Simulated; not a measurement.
Theory: DFT PBE, scalar-relativistic, plane waves, PAW. Settings: cutoff 420 eV, Γ-centred meshes spaced at most about 0.3 Å⁻¹, and about 0.25 Å⁻¹ or finer for metals (2π included), Gaussian smearing. No spin polarisation.

These are static total energies at zero pressure.

Two forms of Ga₂GeSe₂ were relaxed alike.

A.

Space group R-3m:H (No. 166). a = 4.048 Å, b = 4.048 Å, c = 23.979 Å, α = 90.00°, β = 90.00°, γ = 120.00°
| atom | site | symmetry | x | y | z |
| --- | --- | --- | --- | --- | --- |
| Ga | 6c | 3m | 0.3333 | 0.6667 | 0.8696 |
| Ge | 3a | -3m | 0.0000 | 0.0000 | 0.0000 |
| Se | 6c | 3m | 0.6667 | 0.3333 | 0.9327 |

B.

Space group P-3m1 (No. 164). a = 3.884 Å, b = 3.884 Å, c = 22.251 Å, α = 90.00°, β = 90.00°, γ = 120.00°
| atom | site | symmetry | x | y | z |
| --- | --- | --- | --- | --- | --- |
| Ga | 2d | 3m. | 0.6667 | 0.3333 | 0.7672 |
| Ga | 2d | 3m. | 0.6667 | 0.3333 | 0.6560 |
| Ge | 2d | 3m. | 0.3333 | 0.6667 | 0.0174 |
| Se | 2c | 3m. | 0.0000 | 0.0000 | 0.6048 |
| Se | 2c | 3m. | 0.0000 | 0.0000 | 0.8186 |

Problem. Which would you expect to be lower, and how large is the difference?

Solution. B is lower, by 130 meV/atom. A has space group R-3m (No. 166), 22.7 Å³/atom and no gap on its mesh; B has space group P-3m1 (No. 164), 29.1 Å³/atom and no gap. Counting Ge or Se atoms around Ga (for each partner element, those within 1.25 times its shortest distance or 1.15 times the sum of covalent radii, where it is the nearest in units of that sum or under 1.3), A and B both have Ga 3. B holds Ge–Ge nets (shortest 2.37 Å); in A the shortest Ge–Ge distance is 4.05 Å. Both come from invented guesses. The lowest form computed isn't among them: it has space group P-3m1 (No. 164), 27.6 Å³/atom and lies 96 meV/atom below the best shown.

No dispersion correction is applied, so the spacing and binding between layers, chains or molecules are poorly described (P-3m1), and this can change margins and order among such cells. Cells relaxed within their symmetry can be saddle points. Some candidate types were left out of the draw beforehand, so a known form may be missing.
